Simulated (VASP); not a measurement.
# HfO₂: DFT settings for training a machine-learned force field

HfO₂, P4_2/nmc (no. 137), 24 atoms in the cell. PBE, machine-learned force field (training under varied DFT settings); PAW potentials Hf, O (PBE set).

Atoms in the training cell: 24; Temperature the field is meant for (K): 900; DFT setting moved: Gamma point alone.

## Input

INCAR.step1:
```
PREC = Normal
ENCUT = 520
EDIFF = 1E-6
ISMEAR = 0
SIGMA = 0.05
ALGO = Normal
LREAL = Auto
LASPH = True
NELM = 80
NELMIN = 4
LWAVE = False
LCHARG = False
GGA = PE
NCORE = 4
IBRION = 0
NSW = 2000
POTIM = 1.5
TEBEG = 450
TEEND = 900
ISYM = 0
MDALGO = 3
LANGEVIN_GAMMA = 10 10
ISIF = 2
RANDOM_SEED = 84116 0 0
ML_LMLFF = True
ML_MODE = train
NWRITE = 0
ML_MCONF = 600
ML_MB = 1200
```

INCAR.step2:
```
ML_LMLFF = True
ML_MODE = refit
LWAVE = False
LCHARG = False
```

INCAR.step3:
```
PREC = Normal
ENCUT = 520
EDIFF = 1E-7
ISMEAR = 0
SIGMA = 0.05
ALGO = Normal
LREAL = Auto
LASPH = True
NELM = 80
NELMIN = 4
LWAVE = False
LCHARG = False
GGA = PE
NCORE = 4
IBRION = 11
ISIF = 2
NSW = 5
ISYM = 0
```

KPOINTS:
```
k-points
0
Gamma
  1 1 1
```

POSCAR.fr:
```
  0.000369584808    0.001562019065    0.958440510862
  0.999353453468    0.978556886743    0.479848223012
  0.479844612419    0.489585691759    0.002431479246
  0.499047073100    0.517462661537    0.464115301432
  0.969091004541    0.490150513149    0.987430528068
  0.026214804428    0.491975399964    0.477230181562
  0.509372308824    0.024727093758    0.971694229632
  0.479294676378    0.994250998446    0.483494435655
  0.001480987509    0.138749010813    0.158823485477
  0.080682972478    0.125069141264    0.601134639730
  0.578732333977    0.644501092957    0.111909453794
  0.487582069875    0.660730288067    0.681701663242
  0.867081802698    0.421343012682    0.812896988446
  0.834377119340    0.515494505588    0.332045571028
  0.332148311193    0.005932492750    0.822330143278
  0.365251988360    0.909764321014    0.334063383392
  0.148251107480    0.628665988772    0.634773229557
  0.161474683444    0.681545013400    0.142296019542
  0.661081783123    0.196264140086    0.631313285429
  0.640226236567    0.140688149827    0.126444395497
  0.297834946078    0.344765429853    0.980539033182
  0.378496235446    0.351778508970    0.394340327975
  0.855342500679    0.837061104032    0.934486340362
  0.797113576169    0.839240608229    0.483636560020

  0.001152128317    0.972576147089    0.998389051341
  0.976374978116    0.928505798459    0.535073229401
  0.484814919016    0.426530485567    0.031804925551
  0.480355383586    0.475799152296    0.475298394652
  0.974942953487    0.438996547554    0.999091508652
  0.001639097279    0.461952723880    0.509180432199
  0.534716440285    0.967814449775    0.987476906633
  0.463467540729    0.924986883695    0.538691919389
  0.945015756107    0.130259745286    0.216421933369
  0.089571845394    0.102620195875    0.604254550083
  0.612809378450    0.606522056460    0.104133007674
  0.415254248296    0.627527457993    0.742402794422
  0.855762349536    0.354317040663    0.854318871628
  0.812824833579    0.523395938324    0.350990290173
  0.304140272150    0.033569038501    0.845117363983
  0.340660998153    0.847416252909    0.365589618733
  0.142154225039    0.578621904146    0.639556764625
  0.160608793207    0.678594240992    0.181008887869
  0.653286002444    0.159114168657    0.658921370085
  0.632159044836    0.075424492862    0.169671217620
  0.294650338121    0.297467813950    0.027827612925
  0.368024848089    0.313302115391    0.417259489413
  0.882617070708    0.824518001297    0.900574598266
  0.769342123153    0.782050656274    0.595916116170

  0.949138882110    0.948009646911    0.980987877075
  0.949458326474    0.900614349102    0.547614686644
  0.447049639172    0.390409543614    0.038957261289
  0.459195252438    0.451743704488    0.496649645272
  0.942351814217    0.398326408734    0.017447929137
  0.987257007011    0.425479734406    0.493457558587
  0.477162571302    0.917531929277    0.015085715611
  0.448464098714    0.909299011876    0.528448105748
  0.907408085811    0.106302499930    0.228537897647
  0.069100124298    0.053167521899    0.607857937050
  0.533929024262    0.571007286243    0.124270676054
  0.375878256884    0.598657719090    0.752764601970
  0.819555685458    0.302901677361    0.880244369720
  0.775556408279    0.465860933002    0.346033281050
  0.281390464295    0.966920901286    0.855082925887
  0.326554579450    0.816162214222    0.388290905597
  0.070034578087    0.536168890282    0.663676823126
  0.096356240389    0.653971530176    0.186067845874
  0.623051785409    0.130965768446    0.705420388912
  0.613593699073    0.038371106887    0.166890231173
  0.240663256815    0.271086655894    0.048282344465
  0.367326115121    0.276855637840    0.399692084038
  0.841735526156    0.754956411964    0.923735443805
  0.749046927476    0.752968432614    0.565085032362

  0.992220597388    0.018625326439    0.911365084351
  0.967980663923    0.981729950034    0.445364247122
  0.446803103199    0.465019483659    0.974782923416
  0.456436509260    0.557561090257    0.405092315126
  0.929379139934    0.503710798581    0.958383803509
  0.992418511191    0.495697762717    0.445492563822
  0.507184789180    0.979924470760    0.925582678728
  0.454840130873    0.992323883308    0.447704123290
  0.907774791265    0.177988823378    0.159074979923
  0.079942576646    0.158597814220    0.530781748895
  0.572863472316    0.645206138784    0.042830680692
  0.346843129283    0.689293789480    0.693751907829
  0.825348045526    0.402309514240    0.796150173575
  0.775239913794    0.575639308572    0.284728749455
  0.291525082316    0.065768392783    0.776974564832
  0.321906924505    0.909127079981    0.302675959063
  0.096211130334    0.622998168135    0.589874723419
  0.128158001162    0.743200721995    0.127611696499
  0.609456628618    0.269527528416    0.625480144159
  0.624379872401    0.098933728477    0.082077271643
  0.202612516620    0.339121073248    0.067449082877
  0.381483765895    0.352932331648    0.351159681301
  0.885448870888    0.843657210466    0.845384603131
  0.743788937127    0.862426798629    0.521654658257
```

POSCAR.step1:
```
HfO2
1.0
   -3.558019330000      3.558019330000      5.171861210000
    3.558019330000      3.558019330000      5.171861210000
    0.000000000000      7.116038660000      0.000000000000
Hf O
8 16
Direct
    0.005320959716     -0.008202262350     -0.009725890004
   -0.002908685101      0.004181415302      0.508942390048
    0.509002922333      0.499683456597     -0.010960188553
    0.479061998924      0.506629859995      0.509453963407
    0.009256607787      0.493097079973      0.012313968906
    0.007857336063      0.478647800952      0.506041733869
    0.501168282020     -0.009443601206      0.000022961684
    0.491915035763      0.001246831108      0.502887147263
    0.085619460461      0.092527312081      0.167923669367
    0.099764192861      0.095434871923      0.644131141909
    0.609256116337      0.587512242111      0.151790275090
    0.598871862215      0.593739718917      0.644858452167
    0.911901667953      0.393498245141      0.835873387604
    0.914906371080      0.396199053862      0.354314823307
    0.411850326722      0.878160514939      0.857289076564
    0.389583207851      0.890140662161      0.360505955007
    0.158944397982      0.655008120484      0.590867006857
    0.154982891662      0.635059782229      0.111201579481
    0.662592930555      0.157006267943      0.583113818944
    0.650328594606      0.159910550977      0.115383962552
    0.337960527944      0.352209906410      0.912003132815
    0.346894155691      0.345713243951      0.415082316464
    0.850545880223      0.853729666152      0.897683277866
    0.853086687982      0.846933116996      0.398705434265
```

POSCAR.step2:
```
HfO2
1.0
   -3.5580193300      3.5580193300      5.1718612100
    3.5580193300      3.5580193300      5.1718612100
    0.0000000000      7.1160386600      0.0000000000
Hf O
8 16
Direct
    0.0000000000      0.0000000000      0.0000000000
    0.0000000000      0.0000000000      0.5000000000
    0.5000000000      0.5000000000      0.0000000000
    0.5000000000      0.5000000000      0.5000000000
    0.0000000000      0.5000000000      0.0000000000
    0.0000000000      0.5000000000      0.5000000000
    0.5000000000      0.0000000000      0.0000000000
    0.5000000000      0.0000000000      0.5000000000
    0.0986039400      0.0986039400      0.1513960600
    0.0986039400      0.0986039400      0.6513960600
    0.5986039400      0.5986039400      0.1513960600
    0.5986039400      0.5986039400      0.6513960600
    0.9013960600      0.4013960600      0.8486039400
    0.9013960600      0.4013960600      0.3486039400
    0.4013960600      0.9013960600      0.8486039400
    0.4013960600      0.9013960600      0.3486039400
    0.1513960600      0.6513960600      0.5986039400
    0.1513960600      0.6513960600      0.0986039400
    0.6513960600      0.1513960600      0.5986039400
    0.6513960600      0.1513960600      0.0986039400
    0.3486039400      0.3486039400      0.9013960600
    0.3486039400      0.3486039400      0.4013960600
    0.8486039400      0.8486039400      0.9013960600
    0.8486039400      0.8486039400      0.4013960600
```

POSCAR.step3:
```
HfO2
1.0
   -3.558019330000      3.558019330000      5.171861210000
    3.558019330000      3.558019330000      5.171861210000
    0.000000000000      7.116038660000      0.000000000000
Hf O
8 16
Direct
    0.005118412685      0.991106328404      0.989978675888
    0.995848928654      0.004291514327      0.510578429205
    0.510739272826      0.499047390846      0.989329396133
    0.477997855769      0.506327714223      0.510267587008
    0.010033946523      0.494509575801      0.010669777951
    0.005553280352      0.478710485366      0.507070771544
    0.501978998300      0.990474668117      0.001596446615
    0.491971031582      0.003051341843      0.501572004177
    0.083620739779      0.095515857999      0.166664575848
    0.101548477276      0.094248969788      0.647656356361
    0.607491979439      0.592674149069      0.148983499520
    0.593398796354      0.596189410014      0.648868369022
    0.913820289773      0.392675153814      0.839267388856
    0.911596530411      0.401558328620      0.350654923303
    0.412059468634      0.883399684203      0.854538891631
    0.395645743768      0.895274318199      0.354086902741
    0.150573381374      0.659917987909      0.600043276506
    0.152769083239      0.632005013533      0.112579598415
    0.656960590649      0.161372276125      0.591608285292
    0.649990362601      0.157002637182      0.112274373429
    0.340580243279      0.353682579683      0.911991996305
    0.346761654890      0.346928719530      0.415745382538
    0.852572779989      0.851137300779      0.894106895593
    0.845515711645      0.848457764134      0.397114339271
```

Commands (each step's output is kept before the next begins):
```
cat potpaw_PBE.64/Hf/POTCAR potpaw_PBE.64/O/POTCAR > POTCAR
# POSCAR: the crystal's sites, moved at random by about 0.06 A along each axis
cp INCAR.step1 INCAR
cp POSCAR.step1 POSCAR
mpirun -np 4 vasp_gam > vasp.out
cp ML_ABN ../ML_AB.mesh
cp ML_ABN ML_AB
cp INCAR.step2 INCAR
cp POSCAR.step2 POSCAR
mpirun -np 4 vasp_gam > vasp.out
# POSCAR.fr: 4 further structures after the one in POSCAR, taken evenly from ML_AB
cp INCAR.step3 INCAR
cp POSCAR.step3 POSCAR
mpirun -np 4 vasp_gam < POSCAR.fr > vasp.out
```

## Result

- Force error on the training data (meV/Å): 53.1
- Energy error on the training data (meV/atom): 0.701
- Change of the training forces when computed anew to a tighter threshold (meV/Å): 2.60
- MD steps with a DFT calculation: 109
- MD steps: 2000
- Local reference configurations: 846

The training forces spread by 1008 meV/Å.

Limits: Each row's error is against its own DFT data and its own structures: it shows how well they can be learned, not how right they are.

VASP 6.6.1 took 954 s on 4 cores (AMD EPYC 7R13 (Zen 3)), a shared host.
